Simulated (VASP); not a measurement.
# CoSi (P6/mmm) in VASP: relaxation of cell and atoms with PBE

Aim: the relaxation of cell and atoms of CoSi with PBE.

Program: VASP 6.6.1. These are calculated values, not measurements. Logs are shortened: lines on timing, memory, paths and dates and some standing lists are left out, and cuts for length are marked.

### 1 The structure

Symmetry: P6/mmm, No. 191, hexagonal system. Conventional cell: a = 4.683 Å, b = 4.683 Å, c = 3.884 Å, α = 90.00°, β = 90.00°, γ = 120.00°. Co (site symmetry mmm) has 4 Co at 2.34 Å and 6 Si at 2.34 to 2.37 Å as nearest neighbours. Si (site symmetry -6m2) has 6 Co at 2.37 Å and 3 Si at 2.70 Å as nearest neighbours. Si (site symmetry 6/mmm) is surrounded by 6 Co at 2.34 Å.

The cell was built by a generator and needn't be a form met in nature.

### 2 Relaxation of cell and atoms, PBE, collinear spin, ferromagnetic start

INCAR

```
  PREC = Normal
  ENCUT = 520
  EDIFF = 1E-4
  ISMEAR = 0
  SIGMA = 0.15
  LREAL = F
  LASPH = T
  NELM = 60
  ALGO = Fast
  ISIF = 3
  LWAVE = F
  LCHARG = F
  ISPIN = 2
  MAGMOM = 2 2 2 0 0 0
  LORBIT = 11
  LMAXMIX = 4
  GGA = PE
  IBRION = 2
  NSW = 24
  EDIFFG = -0.08
```

KPOINTS

```
Automatic mesh
0
Gamma
  4 4 5
```

POSCAR

```
CoSi
1.0
    4.6831633500      0.0000000000      0.0000000000
   -2.3415816800      4.0557384300      0.0000000000
    0.0000000000      0.0000000000      3.8837492400
Co Si
3 3
Direct
    0.0000000000      0.5000000000      0.0000000000
    0.5000000000      0.5000000000      0.0000000000
    0.5000000000      0.0000000000      0.0000000000
    0.6666666700      0.3333333300      0.5000000000
    0.3333333300      0.6666666700      0.5000000000
    0.0000000000      0.0000000000      0.0000000000
```

Potentials or basis: VASP PAW PBE potentials, release 64 (Co, Si).

Command:

```bash
> cat potpaw_PBE.64/Co/POTCAR potpaw_PBE.64/Si/POTCAR > POTCAR
> mpirun -np 1 vasp_std > vasp.out
```

OUTCAR:

```text
PREC = Normal
   ENCUT = 520
   EDIFF = 1E-4
   ISMEAR = 0
   LREAL = F
   LASPH = T
   NELM = 60
   ISIF = 3
   ISPIN = 2
   LORBIT = 11
   GGA = PE
   IBRION = 2
   NSW = 24
   EDIFFG = -0.08

 ion  position               nearest neighbor table
   1  0.000  0.500  0.000-   3 2.34   3 2.34   2 2.34   2 2.34   6 2.34   6 2.34   5 2.37   5 2.37
                             4 2.37   4 2.37
   2  0.500  0.500  0.000-   6 2.34   6 2.34   1 2.34   1 2.34   3 2.34   3 2.34   5 2.37   5 2.37
                             4 2.37   4 2.37
   3  0.500  0.000  0.000-   1 2.34   1 2.34   6 2.34   6 2.34   2 2.34   2 2.34   5 2.37   5 2.37
                             4 2.37   4 2.37
   4  0.667  0.333  0.500-   1 2.37   1 2.37   3 2.37   3 2.37   2 2.37   2 2.37   5 2.70   5 2.70
                             5 2.70
   5  0.333  0.667  0.500-   1 2.37   1 2.37   3 2.37   3 2.37   2 2.37   2 2.37   4 2.70   4 2.70
                             4 2.70
   6  0.000  0.000  0.000-   2 2.34   2 2.34   3 2.34   3 2.34   1 2.34   1 2.34

  LATTYP: Found a hexagonal cell.
 ALAT       =     4.6831633500
 C/A-ratio  =     0.8293004001

  Lattice vectors:

 A1 = (   4.6831633500,   0.0000000000,   0.0000000000)
 A2 = (  -2.3415816800,   4.0557384300,   0.0000000000)
 A3 = (   0.0000000000,   0.0000000000,   3.8837492400)

Analysis of symmetry for initial positions (statically):
=====================================================================
 Subroutine PRICEL returns:
 Original cell was already a primitive cell.

 Routine SETGRP: Setting up the symmetry group for a
 hexagonal supercell.

 Subroutine GETGRP returns: Found 24 space group operations
 (whereof 24 operations were pure point group operations)
 out of a pool of 24 trial point group operations.

The static configuration has the point symmetry D_6h.

Analysis of symmetry for dynamics (positions and initial velocities):
=====================================================================
 Subroutine PRICEL returns:
 Original cell was already a primitive cell.

 Routine SETGRP: Setting up the symmetry group for a
 hexagonal supercell.

 Subroutine GETGRP returns: Found 24 space group operations
 (whereof 24 operations were pure point group operations)
 out of a pool of 24 trial point group operations.

The dynamic configuration has the point symmetry D_6h.

Analysis of structural, dynamic, and magnetic symmetry:
=====================================================================
 Subroutine PRICEL returns:
 Original cell was already a primitive cell.

 Routine SETGRP: Setting up the symmetry group for a
 hexagonal supercell.

 Subroutine GETGRP returns: Found 24 space group operations
 (whereof 24 operations were pure point group operations)
 out of a pool of 24 trial point group operations.

The overall configuration has the point symmetry D_6h.

 Subroutine INISYM returns: Found 24 space group operations
 (whereof 24 operations are pure point group operations),
 and found     1 'primitive' translations

----------------------------------------------------------------------------------------

                                     Primitive cell

  volume of cell :      73.7667

  direct lattice vectors                    reciprocal lattice vectors
     4.683163350  0.000000000  0.000000000     0.213530882  0.123282112  0.000000000
    -2.341581680  4.055738430  0.000000000     0.000000000  0.246564224  0.000000000
     0.000000000  0.000000000  3.883749240     0.000000000  0.000000000  0.257483153

  length of vectors
     4.683163350  4.683163351  3.883749240     0.246564224  0.246564224  0.257483153

  position of ions in fractional coordinates (direct lattice)
     0.000000000  0.500000000  0.000000000
     0.500000000  0.500000000  0.000000000
     0.500000000  0.000000000  0.000000000
     0.666666670  0.333333330  0.500000000
     0.333333330  0.666666670  0.500000000
     0.000000000  0.000000000  0.000000000

  ion indices of the primitive-cell ions
   primitive index   ion index
                 1           1
                 2           2
                 3           3
                 4           4
                 5           5
                 6           6

----------------------------------------------------------------------------------------

 KPOINTS: Automatic mesh

Automatic generation of k-mesh.
 Grid dimensions read from file:
 generate k-points for:    4    4    5

 Generating k-lattice:

  Cartesian coordinates                     Fractional coordinates (reciprocal lattice)
     0.053382720  0.030820528  0.000000000     0.250000000  0.000000000  0.000000000
     0.000000000  0.061641056  0.000000000     0.000000000  0.250000000  0.000000000
     0.000000000  0.000000000  0.051496631     0.000000000  0.000000000  0.200000000

  Length of vectors
     0.061641056  0.061641056  0.051496631

  Shift w.r.t. Gamma in fractional coordinates (k-lattice)
     0.000000000  0.000000000  0.000000000

 Subroutine IBZKPT returns following result:
 ===========================================

 Found     12 irreducible k-points:

 Following reciprocal coordinates:
            Coordinates               Weight
  0.000000  0.000000  0.000000      1.000000
  0.250000  0.000000  0.000000      6.000000
  0.500000  0.000000  0.000000      3.000000
  0.250000  0.250000  0.000000      6.000000
  0.000000  0.000000  0.200000      2.000000
  0.250000  0.000000  0.200000     12.000000
  0.500000  0.000000  0.200000      6.000000
  0.250000  0.250000  0.200000     12.000000
  0.000000  0.000000  0.400000      2.000000
  0.250000  0.000000  0.400000     12.000000
  0.500000  0.000000  0.400000      6.000000
  0.250000  0.250000  0.400000     12.000000
   k-points           NKPTS =     12   k-points in BZ     NKDIM =     12   number of bands    NBANDS=     26
   number of dos      NEDOS =    301   number of ions     NIONS =      6
   total plane-waves  NPLWV =  18816
   dimension x,y,z NGX =    28 NGY =   28 NGZ =   24
   dimension x,y,z NGXF=    56 NGYF=   56 NGZF=   48
   ions per type =               3   3
   NGX,Y,Z   is equivalent  to a cutoff of   9.94,  9.94, 10.27 a.u.
   NGXF,Y,Z  is equivalent  to a cutoff of  19.88, 19.88, 20.55 a.u.
 SYSTEM =  unknown system
   PREC   = normal    normal or accurate (medium, high low for compatibility)
   ISTART =      0    job   : 0-new  1-cont  2-samecut
   ICHARG =      2    charge: 1-file 2-atom 10-const
   ISPIN  =      2    spin polarized calculation?
   LNONCOLLINEAR =      F non collinear calculations
   LSORBIT =      F    spin-orbit coupling
   LASPH  =      T    aspherical Exc in radial PAW
   ENCUT  =  520.0 eV  38.22 Ry    6.18 a.u.   8.71  8.71  7.22*2*pi/ulx,y,z
   NELM   =     60;   NELMIN=  2; NELMDL= -5     # of ELM steps
   EDIFF  = 0.1E-03   stopping-criterion for ELM
   LREAL  =      F    real-space projection
   EDIFFG = -.8E-01   stopping-criterion for IOM
   NSW    =     24    number of steps for IOM
   IBRION =      2    ionic relax: 0-MD 1-quasi-New 2-CG
   NFREE  =      1    steps in history (QN), initial steepest desc. (CG)
   ISIF   =      3    stress and relaxation
   ISYM   =      2    0-nonsym 1-usesym 2-fastsym
   POTIM  = 0.5000    time-step for ionic-motion
   TEBEG  =    0.0;   TEEND  =   0.0 temperature during run
   PSTRESS=    0.0 pullay stress
   NELECT =      39.0000    total number of electrons
   NUPDOWN=      -1.0000    fix difference up-down
   EMIN   =  10.00;   EMAX   =-10.00  energy-range for DOS
   EFERMI =   0.00;   METHOD = LEGACY
   ISMEAR =     0;   SIGMA  =   0.15  broadening in eV -4-tet -1-fermi 0-gaus
   EFERMI_NEDOS =   21; number of points for ismear=-14 and -15
   IALGO  =     68    algorithm
   IMIX   =      4    mixing-type and parameters
     AMIX     =   0.40;   BMIX     =  1.00
     AMIX_MAG =   1.60;   BMIX_MAG =  1.00
  volume/ion in A,a.u.               =      12.29        82.97
  Fermi-wavevector in a.u.,A,eV,Ry     =   1.323761  2.501545 23.842074  1.752343
  Thomas-Fermi vector in A             =   2.453345
   LORBIT       =     11    0 simple, 1 ext, 2 COOP (PROOUT), +10 PAW based schemes
   GGA     = PE    functional components
   LHFCALC =     F    Hartree Fock is set to
   AEXX    =    0.0000 exact exchange contribution
   IVDW    =     0    specifies the selected vdW correction
   LEPSILON=     F    determine dielectric tensor
   LRPA    =     F    only Hartree local field effects (RPA)
 conjugate gradient relaxation of ions
 spin polarized calculation
 RMM-DIIS sequential band-by-band and
 Gauss-broadening in eV      SIGMA  =   0.15
  energy-cutoff  :      520.00
  volume of cell :       73.77
 maximum number of plane-waves:      1992
   NGX = 17   NGY = 17   NGZ = 15

--------------------------------------- Ionic step        1  -------------------------------------------

 number of electron      39.0000029 magnetization      -0.0573886

 number of electron      39.0000030 magnetization       0.0168416

 Free energy of the ion-electron system (eV)
  ---------------------------------------------------
  ext. energy  EPLUGINS =         0.00000000
  ---------------------------------------------------
  free energy    TOTEN  =       -39.79965207 eV

  energy without entropy =      -39.76055922  energy(sigma->0) =      -39.78010564

------------------------ aborting loop because EDIFF is reached ----------------------------------------

  FORCE on cell =-STRESS in cart. coord.  units (eV):
  Direction    XX          YY          ZZ          XY          YZ          ZX
  --------------------------------------------------------------------------------------
  -------------------------------------------------------------------------------------
  Total        5.9503154      5.9503154     -4.4134008     -0.0000000      0.0000000     -0.0000000
  in kB      129.2379744    129.2379743    -95.8569315     -0.0000002      0.0000000     -0.0000000
  external PRESSURE =      54.2063390 kB  Pullay stress =       0.0000000 kB
[... 153 lines left out ...]
--------------------------------------- Ionic step        5  -------------------------------------------

 number of electron      39.0000028 magnetization      -0.0000326

 number of electron      39.0000028 magnetization       0.0000816

 E-fermi :  10.0036     XC(G=0): -12.0185

 val. band max:        9.9183830729   @ k =   0.0000   0.0000   0.4000
 cond. band min:      10.0804330488   @ k =   0.2500   0.2500   0.2000
 fundamental gap:      0.1620499760
 Fermi energy:        10.0036090749

 spin component 1

 k-point     1 :       0.0000    0.0000    0.0000
  band No.  band energies     occupation
      1      -2.3009      1.00000
      2       2.6626      1.00000
      3       4.5224      1.00000
      4       4.9918      1.00000
      5       4.9918      1.00000
      6       5.3730      1.00000
[... 337 lines left out ...]
     25      14.1376      0.00000
     26      14.9564      0.00000
 Fermi energy:        10.0036090749

 spin component 2

 k-point     1 :       0.0000    0.0000    0.0000
  band No.  band energies     occupation
      1      -2.3009      1.00000
      2       2.6626      1.00000
      3       4.5224      1.00000
      4       4.9918      1.00000
      5       4.9918      1.00000
      6       5.3730      1.00000
[... 376 lines left out ...]
--------------------------------------- Ionic step        6  -------------------------------------------

 number of electron      39.0000047 magnetization       0.0000322

 number of electron      39.0000047 magnetization      -0.0000516

 Free energy of the ion-electron system (eV)
  ---------------------------------------------------
  ext. energy  EPLUGINS =         0.00000000
  ---------------------------------------------------
  free energy    TOTEN  =       -40.04883070 eV

  energy without entropy =      -40.02061068  energy(sigma->0) =      -40.03472069

 E-fermi :   9.8850     XC(G=0): -11.9759

 val. band max:        9.8290430729   @ k =   0.0000   0.0000   0.4000
 cond. band min:       9.9526966034   @ k =   0.2500   0.2500   0.2000
 fundamental gap:      0.1236535305
 Fermi energy:         9.8850400971

 spin component 1

 k-point     1 :       0.0000    0.0000    0.0000
  band No.  band energies     occupation
      1      -2.3546      1.00000
      2       2.5710      1.00000
      3       4.4480      1.00000
      4       4.9346      1.00000
      5       4.9346      1.00000
      6       5.3048      1.00000
[... 337 lines left out ...]
     25      14.0039      0.00000
     26      14.8039      0.00000
 Fermi energy:         9.8850400971

 spin component 2

 k-point     1 :       0.0000    0.0000    0.0000
  band No.  band energies     occupation
      1      -2.3546      1.00000
      2       2.5710      1.00000
      3       4.4481      1.00000
      4       4.9346      1.00000
      5       4.9346      1.00000
      6       5.3048      1.00000
[... 370 lines left out ...]
  FREE ENERGIE OF THE ION-ELECTRON SYSTEM (eV)
  ---------------------------------------------------
  free  energy   TOTEN  =       -40.0488306966 eV

  energy  without entropy=      -40.0206106780  energy(sigma->0) =      -40.03472069

 reached required accuracy - stopping structural energy minimisation

 total charge

# of ion       s       p       d       tot
------------------------------------------
    1        0.490   0.667   7.532   8.689
    2        0.490   0.667   7.532   8.689
    3        0.490   0.667   7.532   8.689
    4        0.752   0.858   0.000   1.610
    5        0.752   0.858   0.000   1.610
    6        0.779   0.754   0.000   1.533
--------------------------------------------------
tot          3.751   4.473  22.595  30.820

 magnetization (x)

# of ion       s       p       d       tot
------------------------------------------
    1       -0.000   0.000   0.000   0.000
    2       -0.000   0.000   0.000   0.000
    3       -0.000   0.000   0.000   0.000
    4       -0.000  -0.000   0.000  -0.000
    5       -0.000  -0.000   0.000  -0.000
    6       -0.000  -0.000   0.000  -0.000
--------------------------------------------------
tot         -0.000  -0.000   0.000   0.000
```

It took 1.9 min on 1 thread of AMD EPYC 7R13 (Zen 3), shared host; peak memory 0.15 GiB.

Results:

* Free energy: -40.0488 eV
* Relaxed volume: 12.54 Å³/atom
* Relaxed cell: a = 4.819 Å, b = 4.819 Å, c = 3.742 Å, α = 90.00°, β = 90.00°, γ = 120.00°
* Space group after relaxing (to 0.05 Å): P6/mmm (No. 191)
* Energy gained by relaxing: 41.5 meV/atom
* Ionic steps: 6
* Pressure after relaxing: 0.8 GPa
* Band gap on the k mesh: none (metal or under the smearing width)
* Net moment: 0.00 μB per cell
* Valence electrons inside the program's atomic spheres: Co 8.69; Si 1.61, 1.53

The path:
```
step  energy change (eV)  largest force (eV/Å)  pressure (GPa)  volume (Å³)
   1              0.0000                0.0000            5.42        73.77
   2             -0.1830                0.0000           -5.10        78.12
   3             -0.2302                0.0000           -3.56        76.70
   4             -0.2300                0.0000           -2.73        76.62
   5             -0.2440                0.0000            1.16        74.62
   6             -0.2492                0.0000            0.77        75.27
```

Final structure:
```
Co Si
1.0
     4.81916    0.00000    0.00000
    -2.40958    4.17352    0.00000
     0.00000    0.00000    3.74219
Co Si
3 3
Cartesian
  -1.2048 2.0868 0.0000
  1.2048 2.0868 0.0000
  2.4096 0.0000 0.0000
  2.4096 1.3912 1.8711
  0.0000 2.7823 1.8711
  0.0000 0.0000 0.0000
```

Caveat: the k mesh is coarse (spacing up to 0.39 Å⁻¹), so the values aren't converged; the starting moments collapsed, and a magnetic state may lie lower; the relaxation stopped at a loose force limit of 0.08 eV/Å, so its end isn't a converged minimum.
